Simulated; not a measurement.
# λ, α²F and ρ(T) of TaCr2 in the C11b ordering

How good a conductor is TaCr2 in the C11b ordering when only phonons scatter, and how much computing does the answer need?

Method: DFT PBE, scalar-relativistic, plane waves, PAW, in the first sound run; inputs show where later runs differ.

Report form: the programs' logs are mostly left out.

The structure was built from a prototype and need not be the compound's stable phase.

### Step 1. Starting point

Symmetry: I4/mmm, No. 139, tetragonal system. Conventional cell: a = 3.037 Å, b = 3.037 Å, c = 9.111 Å, α = 90.00°, β = 90.00°, γ = 90.00°. Nearest to Ta lie 8 Cr at 2.63 Å. Nearest to Cr lie 4 Ta at 2.63 Å and 4 Cr at 2.63 Å. Farther neighbours are not listed.

As a file:

```cif
data_structure
_symmetry_space_group_name_H-M 'I4/mmm'
_symmetry_Int_Tables_number 139
_cell_length_a 3.0371
_cell_length_b 3.0371
_cell_length_c 9.1112
_cell_angle_alpha 90.000
_cell_angle_beta 90.000
_cell_angle_gamma 90.000
_cell_volume 84.04
loop_
_atom_site_label
_atom_site_type_symbol
_atom_site_symmetry_multiplicity
_atom_site_Wyckoff_symbol
_atom_site_fract_x
_atom_site_fract_y
_atom_site_fract_z
_atom_site_occupancy
Ta1 Ta 2 a 0.00000 0.00000 0.00000 1
Cr1 Cr 4 e 0.00000 0.00000 0.33333 1
```

### Step 2. Rough relaxation

Large forces or a large pressure at the start call for a first relaxation with loose thresholds.

input.yaml reads:

```yaml
crystal:
  lattice:
    - [3.03708, 0.0, 0.0]
    - [0.0, 3.03708, 0.0]
    - [1.51854, 1.51854, 4.55561]
  atoms:
    - { symbol: Ta, position: [0.0, 0.0, 0.0] }
    - { symbol: Cr, position: [0.66666667, 0.66666667, 0.66666667] }
    - { symbol: Cr, position: [0.33333333, 0.33333333, 0.33333333] }
kpoints:
  mp_grid: { grid: [8, 8, 8] }
hamiltonian:
  xc: pbe
scf:
  occupations: { method: gaussian, width: 0.1 }
output:
  forces: true
  stress: true
  eigenvalues: true
relax:
  adjacent_minimum: "off"
  f_tol: 0.05
  max_steps: 80
  cell: { stress_tol: 0.5 }
```

The run is started by

```bash
$ dft run input.yaml --threads 4 --pin off --max-ram 8192MiB --backend cpu --events-out ev --progress --plain --runs-dir out
```

The job ended after 4.3 s (4 threads of Arm Neoverse V2, shared host; peak memory 0.39 GiB; 15 s of CPU time).

The steps of the relaxation:

| step | energy less that of the first step (eV) | largest force component (eV/Å) | pressure (GPa) | volume (Å³) |
| --- | --- | --- | --- | --- |
| 1 | 0.0000 | 1.6177 | -1.59 | 42.02 |
| 2 | -0.1136 | 0.5155 | -0.11 | 41.52 |
| 3 | -0.1512 | 0.0176 | 0.93 | 41.32 |
| 4 | -0.1530 | 0.0157 | -0.32 | 41.54 |
| 5* | -0.1528 | 0.0157 | -0.32 | 41.54 |

Relaxation steps marked * repeat the geometry before them on a plane-wave basis chosen anew for their cell, so energy and pressure can jump there.

Forces are held to the 16 operations that the run works with; a distortion that breaks them can't arise in this run.

| conventional cell, symmetrised | before | after | change |
| --- | --- | --- | --- |
| a (Å) | 3.037 | 3.012 | -0.8 % |
| b (Å) | 3.037 | 3.012 | -0.8 % |
| c (Å) | 9.111 | 9.157 | +0.5 % |
| volume (Å³/atom) | 14.01 | 13.85 | -1.1 % |

The atoms that moved most (Å, as changes of fractional coordinates times the final cell):

| atom | dx | dy | dz | length |
| --- | --- | --- | --- | --- |
| Cr2 | 0.000 | 0.000 | -0.089 | 0.089 |
| Cr3 | 0.000 | 0.000 | 0.089 | 0.089 |

The relaxed structure:

```xyz
3
Lattice="3.0124 0.0000 0.0000 0.0000 3.0124 0.0000 1.5062 1.5062 4.5783" Properties=species:S:1:pos:R:3 pbc="T T T"
Ta    0.0000    0.0000    0.0000
Cr    3.0124    3.0124    2.9632
Cr    1.5062    1.5062    1.6150
```

This step gave:

| Property | Result |
| --- | --- |
| pressure | -0.3224 GPa |
| volume per atom | 13.85 Å³ |
| metallic on mesh | yes |
| gap on the k-mesh | 0 eV |

The largest force is now 0.016 eV/Å and the largest stress component 0.46 GPa.

### Step 3. Relaxation

Lattice constant and positions set the bands and the force constants, so the cell is relaxed first.

input.yaml, the sections that differ from step 2:

```yaml
crystal:
  lattice:
    - [3.0123686022, 0.0, 0.0]
    - [0.0, 3.0123686022, 0.0]
    - [1.5061843011, 1.5061843011, 4.5782569718]
  atoms:
    - { symbol: Ta, position: [0.0, 0.0, 0.0] }
    - { symbol: Cr, position: [0.676380948, 0.676380948, 0.647238104] }
    - { symbol: Cr, position: [0.323619052, 0.323619052, 0.352761896] }
kpoints:
  mp_grid: { grid: [10, 10, 10] }
relax:
  adjacent_minimum: "off"
  f_tol: 0.005
  max_steps: 80
  cell: { stress_tol: 0.05 }
# hamiltonian, scf, output: as in step 2
```

Wall time 6.7 s (4 threads); peak memory 0.42 GiB; 25 s of CPU time.

Little changed from the start: no atom moved by 0.005 Å and no cell edge by 0.1 %.

This step gave:

```yaml
pressure: 0.004070 GPa
volume_per_atom: 13.82 Å³
```

The largest force is now 0.0016 eV/Å and the largest stress component 0.022 GPa.

### Step 4. Relaxing tightly for phonons

Residual forces and stress shift phonon frequencies, so the cell is relaxed again, with tight thresholds and the mesh and smearing of this input.

input.yaml reads:

```yaml
crystal:
  lattice:
    - [3.0094394533, 0.0, 0.0]
    - [0.0, 3.0094394533, 0.0]
    - [1.5047197267, 1.5047197267, 4.5776882451]
  atoms:
    - { symbol: Ta, position: [0.0, 0.0, 0.0] }
    - { symbol: Cr, position: [0.6763781712, 0.6763781712, 0.6472436575] }
    - { symbol: Cr, position: [0.3236218288, 0.3236218288, 0.3527563425] }
kpoints:
  mp_grid: { grid: [10, 10, 10] }
hamiltonian:
  xc: pbe
scf:
  occupations: { method: methfessel_paxton, width: 0.2 }
output:
  forces: true
  stress: true
  eigenvalues: true
relax:
  adjacent_minimum: "off"
  f_tol: 0.001
  max_steps: 60
  cell: { stress_tol: 0.01 }
```

It took 6.4 s on 4 threads; peak memory 0.41 GiB.

Little changed from the start: no atom moved by 0.005 Å and no cell edge by 0.1 %.

Numbers from this step:

```yaml
pressure: 0.001700 GPa
```

The largest force is now 7.6e-4 eV/Å and the largest stress component 0.0049 GPa, small enough for phonons.

### Step 5. Phonons: q 2×2×2, k 6×6×6

Before any scattering is computed, the phonons show whether the structure is a minimum.

input.yaml reads:

```yaml
crystal:
  lattice:
    - [3.008906086, 0.0, 0.0]
    - [0.0, 3.008906086, 0.0]
    - [1.504453043, 1.504453043, 4.5785955505]
  atoms:
    - { symbol: Ta, position: [0.0, 0.0, 0.0] }
    - { symbol: Cr, position: [0.6763970599, 0.6763970599, 0.6472058802] }
    - { symbol: Cr, position: [0.3236029401, 0.3236029401, 0.3527941198] }
kpoints:
  mp_grid: { grid: [6, 6, 6] }
hamiltonian:
  xc: pbe
scf:
  occupations: { method: methfessel_paxton, width: 0.2 }
output:
  eigenvalues: true
phonons:
  method: dfpt
  qmesh: [2, 2, 2]
  temperatures: { t_max: 1000, t_step: 50 }
  qpath:
    path:
      - [[0.0, 0.0, 0.0], [0.5, 0.5, 0.5], [0.5, 0.5, 0.75], [0.5, 0.0, 0.5], [0.0, 0.0, 0.0], [0.0, 0.0, 0.5], [0.44601629, 0.0, 0.72300815]]
      - [[0.55398371, 0.0, 0.27699185], [0.0, 0.0, 0.0]]
      - [[0.5, 0.5, 0.5], [0.55398371, 0.44601629, 0.5]]
      - [[0.44601629, 0.44601629, 0.94601629], [0.0, 0.0, 0.5]]
    npoints: 10
```

Wall time 30 s (4 threads); peak memory 0.61 GiB; 1.9 min of CPU time.

Numbers from this step:

```
zero point energy                                                              : 0.1167 eV/cell
share of imaginary modes in the plain interpolation between solved wavevectors : 0
highest frequency, solved or plainly interpolated                              : 338.9 cm⁻¹
Debye temperature (second moment)                                              : 408 K
```

Solved on the 2×2×2 mesh alone; all other wavevectors are interpolated. The phonon branches at the labelled points (cm⁻¹):

| point | branch 1 | branch 2 | branch 3 | branch 4 | branch 5 | branch 6 | branch 7 | branch 8 | branch 9 |
| --- | --- | --- | --- | --- | --- | --- | --- | --- | --- |
| Γ | 0 | 0 | 0 | 188 | 188 | 231 | 231 | 248 | 327 |
| halfway | 92 | 134 | 148 | 210 | 232 | 239 | 254 | 271 | 289 |
| X | 140 | 168 | 171 | 253 | 256 | 260 | 262 | 274 | 278 |
| halfway | 140 | 168 | 170 | 253 | 256 | 260 | 262 | 274 | 278 |
| P | 140 | 170 | 170 | 254 | 254 | 261 | 262 | 276 | 276 |
| halfway | 128 | 143 | 176 | 231 | 238 | 251 | 260 | 281 | 282 |
| N | 106 | 116 | 184 | 187 | 214 | 242 | 262 | 292 | 294 |
| halfway | 57 | 75 | 148 | 183 | 223 | 230 | 237 | 276 | 304 |
| Γ | 0 | 0 | 0 | 188 | 188 | 231 | 231 | 248 | 327 |
| halfway | 49 | 49 | 108 | 164 | 164 | 243 | 248 | 248 | 333 |
| M | 78 | 78 | 139 | 139 | 163 | 231 | 258 | 258 | 339 |
| halfway | 94 | 132 | 142 | 164 | 214 | 233 | 236 | 280 | 314 |
| S | 108 | 123 | 181 | 193 | 205 | 252 | 256 | 289 | 296 |
| jump to S0 | 108 | 123 | 181 | 193 | 205 | 252 | 256 | 289 | 296 |
| halfway | 56 | 66 | 159 | 184 | 229 | 232 | 236 | 280 | 299 |
| Γ | 0 | 0 | 0 | 188 | 188 | 231 | 231 | 248 | 327 |
| jump to X | 140 | 168 | 171 | 253 | 256 | 260 | 262 | 274 | 278 |
| halfway | 139 | 168 | 171 | 253 | 256 | 260 | 263 | 273 | 278 |
| R | 139 | 167 | 171 | 253 | 254 | 258 | 264 | 272 | 278 |
| jump to G | 139 | 167 | 171 | 253 | 254 | 258 | 264 | 272 | 278 |
| halfway | 129 | 136 | 143 | 217 | 218 | 236 | 260 | 263 | 299 |
| M | 78 | 78 | 139 | 139 | 163 | 231 | 258 | 258 | 339 |

Lowest modes at the softest wavevector of the mesh. Modes at q = (0.000, 0.000, 0.500), with each element's share of the kinetic energy:

| mode | frequency (cm⁻¹) | Ta % | Cr % |
| --- | --- | --- | --- |
| 1 | 77.7 | 88 | 12 |
| 2 | 77.7 | 88 | 12 |
| 3 | 139.4 | 0 | 100 |
| 4 | 139.4 | 0 | 100 |
| 5 | 162.8 | 99 | 1 |
| 6 | 230.9 | 0 | 100 |

Displacements in mode 2 (77.7 cm⁻¹), the largest set to 1, in the home cell:
```
Ta1 -0.67  1.00  0.00
Cr2  0.33 -0.49  0.00
Cr3 -0.33  0.49  0.00
```

Displacements in mode 3 (139.4 cm⁻¹), the largest set to 1, in the home cell (x, y, z of the real part, then of the imaginary part):
```
Ta1  0.00  0.00  0.00  0.00  0.00  0.00
Cr2 -0.14 -1.00  0.00  0.39 -0.06  0.00
Cr3 -0.14 -1.00  0.00  0.39 -0.06  0.00
```

Among the solved wavevectors the lowest mode, translations apart, is 77.7 cm⁻¹, so these are real on this k mesh.

### Step 6. Electron–phonon run: q 2×2×2, k 6×6×6, scattering 8×8×8

The cheapest meshes give a first estimate and the cost of a run.

Changes to input.yaml since step 5:

```diff
@@ -28 +28,5 @@
     npoints: 10
+  electrical_resistivity:
+    mesh: [8, 8, 8]
+    temperatures: [20.0, 50.0, 77.0, 100.0, 150.0, 200.0, 300.0, 400.0, 600.0, 800.0]
+  electron_occupations: "off"
```

It took 69 s on 4 threads; peak memory 0.7 GiB; 4.2 min of CPU time.

This step gave:

| Property | Result |
| --- | --- |
| resistivity at 300 K | 8.592 μΩ cm, mean of the axes |
| coupling constant λ | 0.2438 |
| density of states at the Fermi level | 0.8474 states/eV a spin and cell |
| log mean phonon energy ħω_log | 21.57 meV |
| transport coupling constant λ_tr | 0.2485, 0.2485, 0.2344 (xx, yy, zz) |
| Drude plasma energy | 5.77, 5.77, 5.185 eV (xx, yy, zz) |
| resistivity times mean free path | 8.763, 8.763, 9.813 × 10⁻¹⁶ Ω m² (xx, yy, zz) |
| second-moment phonon energy ħω₂ | 25.8 meV, from the broadened α²F curve |

The Eliashberg function α²F has structure finer than the step of the table below, so its rows give means over 1 meV, whole bins alone (the curve runs from 0.164 to 41.8 meV). Peaks (meV: height): α²F 21.2: 0.121, 31.0: 0.258, 32.3: 0.519, 34.3: 0.238; α²F tr 21.2: 0.112, 31.0: 0.266, 32.3: 0.436, 34.3: 0.239.

Table of Eliashberg function α²F by phonon energy; means over each step:

| phonon energy (meV) | α²F | α²F tr |
| --- | --- | --- |
| 1 | 1.9e-5 | 1.1e-6 |
| 2 | 2.5e-4 | 1.6e-4 |
| 3 | 0.00120 | 7.3e-4 |
| 4 | 0.00285 | 0.00179 |
| 5 | 0.00451 | 0.00329 |
| 6 | 0.00629 | 0.00560 |
| 7 | 0.00841 | 0.00893 |
| 8 | 0.0114 | 0.0131 |
| 9 | 0.0162 | 0.0187 |
| 10 | 0.0242 | 0.0266 |
| 11 | 0.0325 | 0.0354 |
| 12 | 0.0415 | 0.0449 |
| 13 | 0.0588 | 0.0612 |
| 14 | 0.0670 | 0.0686 |
| 15 | 0.0627 | 0.0646 |
| 16 | 0.0597 | 0.0623 |
| 17 | 0.0605 | 0.0616 |
| 18 | 0.0411 | 0.0424 |
| 19 | 0.0364 | 0.0383 |
| 20 | 0.0483 | 0.0465 |
| 21 | 0.0881 | 0.0827 |
| 22 | 0.0756 | 0.0617 |
| 23 | 0.0660 | 0.0575 |
| 24 | 0.0613 | 0.0603 |
| 25 | 0.0455 | 0.0481 |
| 26 | 0.0506 | 0.0516 |
| 27 | 0.0946 | 0.0923 |
| 28 | 0.105 | 0.117 |
| 29 | 0.210 | 0.223 |
| 30 | 0.237 | 0.233 |
| 31 | 0.233 | 0.238 |
| 32 | 0.291 | 0.282 |
| 33 | 0.0985 | 0.0931 |
| 34 | 0.162 | 0.177 |
| 35 | 0.166 | 0.167 |
| 36 | 0.127 | 0.120 |
| 37 | 0.0787 | 0.0789 |
| 38 | 0.0486 | 0.0473 |
| 39 | 0.0432 | 0.0365 |
| 40 | 0.0477 | 0.0333 |
| 41 | 0.0219 | 0.0165 |

By its own test the run is not converged in the mesh. λ = 0.244 and 8.59 μΩ cm at 300 K. The run's own test puts 124 % between its two finest meshes on the component of the resistivity at 300 K that moves most, so it is not converged. By the run's own test λ moves by 18 % between its two finest scattering meshes.

### Step 7. Coupling and resistivity: q 2×2×2, k 8×8×8, scattering 12×12×12

The next rung changes the k mesh of the density and its response; the scattering mesh, which samples the Fermi surface.

Changes to input.yaml since step 6:

```diff
@@ -10,3 +10,3 @@
 kpoints:
-  mp_grid: { grid: [6, 6, 6] }
+  mp_grid: { grid: [8, 8, 8] }
 hamiltonian:
@@ -29,4 +29,3 @@
   electrical_resistivity:
-    mesh: [8, 8, 8]
+    mesh: [12, 12, 12]
     temperatures: [20.0, 50.0, 77.0, 100.0, 150.0, 200.0, 300.0, 400.0, 600.0, 800.0]
-  electron_occupations: "off"
```

Run time: 2.4 min. Hardware: 4 threads; peak memory 1.3 GiB.

Numbers from this step:

```
zero point energy                                 : 0.1172 eV/cell
highest frequency, solved or plainly interpolated : 339.8 cm⁻¹
Debye temperature (second moment)                 : 409 K
resistivity at 300 K                              : 8.171 μΩ cm, mean of the axes
coupling constant λ                               : 0.2115
density of states at the Fermi level              : 0.7548 states/eV a spin and cell
log mean phonon energy ħω_log                     : 22.03 meV
transport coupling constant λ_tr                  : 0.2141, 0.2141, 0.2055 (xx, yy, zz)
Drude plasma energy                               : 5.61, 5.61, 4.862 eV (xx, yy, zz)
resistivity times mean free path                  : 9.144, 9.144, 11.55 × 10⁻¹⁶ Ω m² (xx, yy, zz)
second-moment phonon energy ħω₂                   : 26.03 meV, from the broadened α²F curve
```

The Eliashberg function α²F has structure finer than the step of the table below, so its rows give means over 1 meV, whole bins alone (the curve runs from 0.165 to 42.0 meV). Peaks (meV: height): α²F 16.9: 0.0684, 21.6: 0.105, 28.8: 0.253, 31.4: 0.256, 32.4: 0.318, 35.4: 0.167; α²F tr 16.6: 0.0736, 21.6: 0.0925, 28.8: 0.280, 31.4: 0.287, 32.4: 0.276, 34.4: 0.175.

Table of Eliashberg function α²F by phonon energy; means over each step:

| phonon energy (meV) | α²F | α²F tr |
| --- | --- | --- |
| 1 | 2.0e-5 | 9.5e-7 |
| 2 | 4.4e-4 | 1.4e-4 |
| 3 | 0.00120 | 4.7e-4 |
| 4 | 0.00210 | 0.00106 |
| 5 | 0.00312 | 0.00200 |
| 6 | 0.00461 | 0.00346 |
| 7 | 0.00725 | 0.00611 |
| 8 | 0.0103 | 0.00966 |
| 9 | 0.0145 | 0.0143 |
| 10 | 0.0198 | 0.0198 |
| 11 | 0.0229 | 0.0242 |
| 12 | 0.0272 | 0.0294 |
| 13 | 0.0386 | 0.0406 |
| 14 | 0.0545 | 0.0556 |
| 15 | 0.0526 | 0.0557 |
| 16 | 0.0617 | 0.0664 |
| 17 | 0.0587 | 0.0605 |
| 18 | 0.0296 | 0.0320 |
| 19 | 0.0297 | 0.0318 |
| 20 | 0.0413 | 0.0409 |
| 21 | 0.0782 | 0.0729 |
| 22 | 0.0831 | 0.0683 |
| 23 | 0.0592 | 0.0504 |
| 24 | 0.0554 | 0.0530 |
| 25 | 0.0417 | 0.0445 |
| 26 | 0.0405 | 0.0435 |
| 27 | 0.0673 | 0.0656 |
| 28 | 0.115 | 0.127 |
| 29 | 0.212 | 0.227 |
| 30 | 0.192 | 0.195 |
| 31 | 0.229 | 0.241 |
| 32 | 0.226 | 0.227 |
| 33 | 0.113 | 0.103 |
| 34 | 0.108 | 0.123 |
| 35 | 0.151 | 0.161 |
| 36 | 0.119 | 0.116 |
| 37 | 0.0686 | 0.0691 |
| 38 | 0.0341 | 0.0353 |
| 39 | 0.0359 | 0.0320 |
| 40 | 0.0374 | 0.0279 |
| 41 | 0.0261 | 0.0151 |

By its own test the run is not converged in the mesh. λ = 0.211 and 8.17 μΩ cm at 300 K, against 0.244 and 8.59 in the run with q 2×2×2, k 6×6×6, scattering 8×8×8 (-13.2 % and -4.9 %). The run's own test puts 39 % between its two finest meshes on the component of the resistivity at 300 K that moves most, more than that change.

### Step 8. Coupling and resistivity, another input

A variant of the input.

Changes to input.yaml since step 7:

```diff
@@ -10,3 +10,3 @@
 kpoints:
-  mp_grid: { grid: [8, 8, 8] }
+  mp_grid: { grid: [6, 6, 6] }
 hamiltonian:
@@ -15,2 +15,3 @@
   occupations: { method: methfessel_paxton, width: 0.2 }
+  max_iter: 70
 output:
@@ -29,3 +30,5 @@
   electrical_resistivity:
-    mesh: [12, 12, 12]
+    mesh: [8, 8, 8]
     temperatures: [20.0, 50.0, 77.0, 100.0, 150.0, 200.0, 300.0, 400.0, 600.0, 800.0]
+  electron_occupations: "off"
+  amplitude: 0.01
```

The job ended after 0.03 s (4 threads; peak memory 0.029 GiB).

The program refused the input before any cycle.

The program's message: “Error: invalid value for `phonons.amplitude`: set with method: dfpt — a finite-displacement knob (the displacement step); dfpt computes the analytic response in the run's own cell, with no displaced g …”

The fault put into the input: a finite-displacement key under linear response.

### Step 9. Coupling and resistivity: mass of Cr set to 54.596 u

In the harmonic theory a mass change moves the frequencies and leaves λ of an element unchanged.

Changes to input.yaml since step 8:

```diff
@@ -15,3 +15,2 @@
   occupations: { method: methfessel_paxton, width: 0.2 }
-  max_iter: 70
 output:
@@ -33,2 +32,2 @@
   electron_occupations: "off"
-  amplitude: 0.01
+  masses: [{ species: Cr, mass: 54.596 }]
```

It took 70 s on 4 threads; peak memory 0.69 GiB.

Numbers from this step:

- zero point energy: 0.1146 eV/cell
- highest frequency, solved or plainly interpolated: 330.7 cm⁻¹
- Debye temperature (second moment): 399 K
- resistivity at 300 K: 8.623 μΩ cm, mean of the axes
- coupling constant λ: 0.2438
- density of states at the Fermi level: 0.8474 states/eV a spin and cell
- log mean phonon energy ħω_log: 21.23 meV
- transport coupling constant λ_tr: 0.2485, 0.2485, 0.2344 (xx, yy, zz)
- Drude plasma energy: 5.77, 5.77, 5.185 eV (xx, yy, zz)
- resistivity times mean free path: 8.763, 8.763, 9.813 × 10⁻¹⁶ Ω m² (xx, yy, zz)
- second-moment phonon energy ħω₂: 25.28 meV, from the broadened α²F curve

Some points of the scattering mesh along the symmetry lines, up to three branches each (those of largest λ), at most 39 rows; the frequencies are those of the scattering step, which can differ from the solved and plainly interpolated ones; single rows converge slowly. Mode couplings:

| q1 | q2 | q3 | branch | ħω (meV) | λ_q | half width (meV) |
| --- | --- | --- | --- | --- | --- | --- |
| 0.5 | 0.5 | 0.5 | 1 | 17.29 | 0.0324 | 0.0258 |
| 0.5 | 0.5 | 0.5 | 4 | 30.63 | 0.0612 | 0.153 |
| 0.5 | 0.5 | 0.5 | 7 | 31.76 | 0.0524 | 0.141 |
| 0.5 | 0 | 0.5 | 1 | 13.07 | 0.096 | 0.0436 |
| 0.5 | 0 | 0.5 | 2 | 14.31 | 0.0347 | 0.0189 |
| 0.5 | 0 | 0.5 | 5 | 25.88 | 0.0482 | 0.086 |
| 0.125 | 0 | 0.125 | 1 | 3.21 | 0.221 | 0.00605 |
| 0.125 | 0 | 0.125 | 2 | 4.71 | 0.077 | 0.00454 |
| 0.125 | 0 | 0.125 | 9 | 38.85 | 0.0516 | 0.207 |
| 0 | 0 | 0.375 | 1 | 8.47 | 0.0709 | 0.0136 |
| 0 | 0 | 0.375 | 2 | 8.47 | 0.0709 | 0.0136 |
| 0 | 0 | 0.375 | 3 | 17.87 | 0.0371 | 0.0315 |
| 0 | 0 | 0.5 | 1 | 9.6 | 0.0598 | 0.0147 |
| 0 | 0 | 0.5 | 2 | 9.6 | 0.0598 | 0.0147 |
| 0 | 0 | 0.5 | 9 | 41.01 | 0.0266 | 0.119 |

By its own test the run is not converged in the mesh. λ = 0.244 and 8.62 μΩ cm at 300 K, against 0.244 and 8.59 in the run with q 2×2×2, k 6×6×6, scattering 8×8×8 (+0.0 % and +0.4 %). By the run's own test λ moves by 18 % between its two finest scattering meshes.

[end of part 1 of 2]

[Logs are printed without paths, hosts, clocks, repeated set-up lines and the standing remarks that a program may print on its own settings, such as how far it seeks lower states.]

[Hosts, paths, dates, database ids (printed as entryN), source tags and the programs' standing remarks are cut or masked in the printed files.]
